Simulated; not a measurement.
Level of theory: DFT PBE, scalar-relativistic, plane waves, PAW, and for the lanthanide a 4f-in-core norm-conserving potential. Settings: cutoff 630 eV, Γ-centred meshes spaced at most about 0.3 Å⁻¹, and about 0.25 Å⁻¹ or finer for metals (2π included), Gaussian smearing. No spin polarisation.

All energies are static (0 K, no zero-point motion).

Task: Order these relaxed structures of CaDyAs₃ by energy, lowest first, with the energy over the lowest of them.
A.

```
CELL_PARAMETERS angstrom
5.36373 0.00000 0.00000
0.00000 5.36373 0.00000
0.00000 0.00000 5.36373
ATOMIC_POSITIONS crystal
Ca 0.50000 0.50000 0.50000
Dy 0.00000 0.00000 0.00000
As 0.00000 0.00000 0.50000
As 0.50000 0.00000 0.00000
As 0.00000 0.50000 0.00000
```

B.

```
CELL_PARAMETERS angstrom
5.18065 0.00000 0.00000
0.00000 5.18065 0.00000
0.00000 0.00000 5.18065
ATOMIC_POSITIONS crystal
Ca 0.50000 0.50000 0.50000
Dy 0.00000 0.00000 0.00000
As 0.50000 0.00000 0.50000
As 0.00000 0.50000 0.50000
As 0.50000 0.50000 0.00000
```

C.

```
CELL_PARAMETERS angstrom
5.33980 0.00000 0.00000
0.00000 5.33980 0.00000
0.00000 0.00000 5.63195
ATOMIC_POSITIONS crystal
Ca 0.50000 0.50000 0.39713
Dy 0.00000 0.00000 0.92108
As 0.50000 0.50000 0.91706
As 0.50000 0.00000 0.07378
As 0.00000 0.50000 0.07378
```

D.

```
CELL_PARAMETERS angstrom
4.80672 0.00000 0.00000
-2.40336 4.16274 0.00000
0.00000 0.00000 10.23819
ATOMIC_POSITIONS crystal
Ca 0.66667 0.33333 0.00000
Dy 0.00000 0.00000 0.50000
As 0.00000 0.00000 0.75911
As 0.00000 0.00000 0.24089
As 0.00000 0.00000 0.00000
```

Result: C (0 meV/atom), A (195 meV/atom), B (614 meV/atom), D (652 meV/atom). Forms: C P4mm; A cubic perovskite type, Pm-3m; B cubic perovskite type, Pm-3m; D P-6m2. Counting As atoms around Ca and Dy (those within 1.25 times the shortest such distance or 1.15 times the sum of covalent radii, 1.27 where that leaves under three; a plus sign parts nearer from farther groups; the shortest distance is added where it exceeds 1.18 times the sum of covalent radii): C has Ca 2+4, Dy 4; A has Ca 12 from 3.8 Å, Dy 6; B has Ca 6, Dy 12; D has Ca 3, Dy 2. D holds As–As units of three or more atoms (shortest 2.47 Å) (bonds between like non-metal atoms; other contacts aren't counted). All come from invented guesses.

Cells relaxed within their symmetry can be saddle points. Some types were kept out of the candidates beforehand, so the set may lack a known form.

The lanthanide is trivalent by construction, without f bands, f moments or other valences.
